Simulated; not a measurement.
Method: DFT PBE, scalar-relativistic, plane waves, PAW, and for the lanthanide a 4f-in-core norm-conserving potential. All cells share a 690 eV cutoff and Γ-centred k meshes spaced at most about 0.3 Å⁻¹ (about 0.25 or finer for metals, 2π included). No spin polarisation.

Each guess is relaxed in cell and atoms at zero pressure, on a coarse mesh first where it starts far from rest and then on a converged one. The steps can't lower the symmetry of the start, but it can rise. Energies are static (0 K, no zero-point motion).

Two unrelaxed guesses for Sm3O:

A.

```
Sm O
1.0
    -2.50435    2.50435    4.88016
     2.50435   -2.50435    4.88016
     2.50435    2.50435   -4.88016
Sm O
3 1
Direct
  0.75000 0.25000 0.50000
  0.25000 0.75000 0.50000
  0.50000 0.50000 0.00000
  0.00000 0.00000 0.00000
```

B.

```
Sm O
1.0
     5.34194    0.00000    0.00000
    -2.67097    4.62626    0.00000
     0.00000    0.00000    4.19203
Sm O
3 1
Direct
  0.50000 0.00000 0.00000
  0.00000 0.50000 0.00000
  0.50000 0.50000 0.00000
  0.00000 0.00000 0.00000
```

**Question.** Do they relax into the same structure? If not, which is lower?

**Answer.** No. A ends lower, by 158 meV/atom. A: I4/mmm at 30.6 Å³/atom → I4/mmm at 26.4 Å³/atom; B: P6/mmm at 25.9 Å³/atom → P6/mmm at 26.6 Å³/atom. Counting Sm atoms around O (those within 1.25 times the shortest such distance or 1.15 times the sum of covalent radii, 1.27 where that leaves under three), the end of A has O 4 and the end of B has O 6. End of A. Conventional cell: a = 3.999 Å, c = 13.197 Å. Sm on a site of symmetry -4m2 is surrounded by 4 Sm at 2.83 Å, 4 O at 3.86 Å and 8 Sm at 3.86–4.00 Å; around Sm on a site of symmetry 4/mmm lie 4 O at 2.83 Å and 12 Sm at 3.86–4.00 Å; around O lie 4 Sm at 2.83 Å. End of B. Conventional cell: a = 5.844 Å, c = 3.594 Å. Sm has 4 Sm at 2.92 Å, 2 O at 2.92 Å and 2 Sm at 3.59 Å; around O lie 6 Sm at 2.92 Å and 2 O at 3.59 Å.

Ends held by symmetry can be saddle points. In I4/mmm, P6/mmm an odd number of valence electrons (the lanthanide is held trivalent, its 4f shell in the core) allows no gap without spin; another valence of the lanthanide, a larger cell or a magnetic state could open one.

The lanthanide is trivalent by construction, without f bands, f moments or other valences.
